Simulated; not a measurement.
# HfO2 (monoclinic HfO2 sites, P2_1/c): zone-centre phonons and dielectric response

Perturbation theory with PBEsol on the PBEsol cell, ground state and force constants on a 4×4×4 mesh. Calculated for a static, non-magnetic cell.

It is monoclinic, P2_1/c (No. 14); a = 5.096 Å, b = 5.177 Å, c = 5.272 Å, β = 99.6° in the conventional setting, 11.43 Å³ an atom. Hf has 7 O at 2.04–2.23 Å; O has 4 Hf at 2.14–2.23 Å; O has 3 Hf at 2.04–2.13 Å.

```yaml
crystal:
  lattice:
    - [5.09613, 0.00000, -0.00236]
    - [0.00000, 5.17663, 0.00000]
    - [-0.87893, 0.00000, 5.19777]
  atoms:
    - { symbol: Hf, position: [0.27713, 0.45702, 0.70817] }
    - { symbol: Hf, position: [0.72287, 0.95702, 0.79183] }
    - { symbol: Hf, position: [0.72287, 0.54298, 0.29183] }
    - { symbol: Hf, position: [0.27713, 0.04298, 0.20817] }
    - { symbol: O, position: [0.44718, 0.74184, 0.97995] }
    - { symbol: O, position: [0.55282, 0.24184, 0.52005] }
    - { symbol: O, position: [0.55282, 0.25816, 0.02005] }
    - { symbol: O, position: [0.44718, 0.75816, 0.47995] }
    - { symbol: O, position: [0.07108, 0.33705, 0.34113] }
    - { symbol: O, position: [0.92892, 0.83705, 0.15887] }
    - { symbol: O, position: [0.92892, 0.66295, 0.65887] }
    - { symbol: O, position: [0.07108, 0.16295, 0.84113] }
```

Optical modes without the longitudinal term:
```tsv
ω (cm⁻¹)	degeneracy	IR intensity, summed over the level ((D/Å)²/amu)
116	1	0.00
127	1	0.00
130	1	0.04
130	1	0.00
144	1	0.00
163	1	0.00
179	1	0.88
227	1	19.48
238	1	0.00
246	1	0.28
250	1	0.00
250	1	16.80
310	1	62.98
324	1	0.00
325	1	0.00
331	1	26.57
343	1	36.70
376	1	0.00
385	1	42.27
391	1	0.00
401	1	28.48
482	1	0.00
490	1	13.44
501	1	0.00
502	1	19.88
538	1	0.00
557	1	0.00
592	1	13.58
617	1	0.00
641	1	0.04
652	1	0.00
719	1	15.62
756	1	0.00
```

The zone-centre optical frequencies run from 116 to 756 cm⁻¹, none imaginary (the rest of the zone wasn't tested). With the long-range field the highest mode reaches 790 cm⁻¹. Of the real levels 15 are infrared active, the strongest at 310 cm⁻¹.

The electronic dielectric tensor ε∞ is a tensor with principal values 4.69, 5.06, 5.10. With the ions relaxed, ε⁰ is a tensor with principal values 14.9, 18.8, 20.9. Born charges, averaged over directions: Hf +5.15, O -2.60 to -2.55 e. The program notes that the ground state's band table doesn't vouch for all the bands that the response reads.

For comparison, on the r2SCAN cell the mean ε∞ is 4.54 with r2SCAN (ground state on 4×4×4; least gap 4.60 eV).

No spin-orbit coupling is included; it can move band edges with weight on the heavy atoms by tenths of an eV.

Cost: 7 timed runs behind this took 5.9 to 88 s of wall time each (median 18 s), on one NVIDIA H100 GPU, with 2 threads of AMD EPYC 7R13 (Zen 3). Among them: r2SCAN single point (12 atoms), 5.9 s; r2SCAN relaxation (12 atoms), 9.3 s; PBE band structure (12 atoms), 9.4 s; PBEsol relaxation (12 atoms), 18 s; PBEsol phonon run, 77 s; PBE relaxation (12 atoms), 79 s. The times give a sense of scale, and aren't a controlled comparison. The hosts were shared, so the times are rough. The program was a development build.
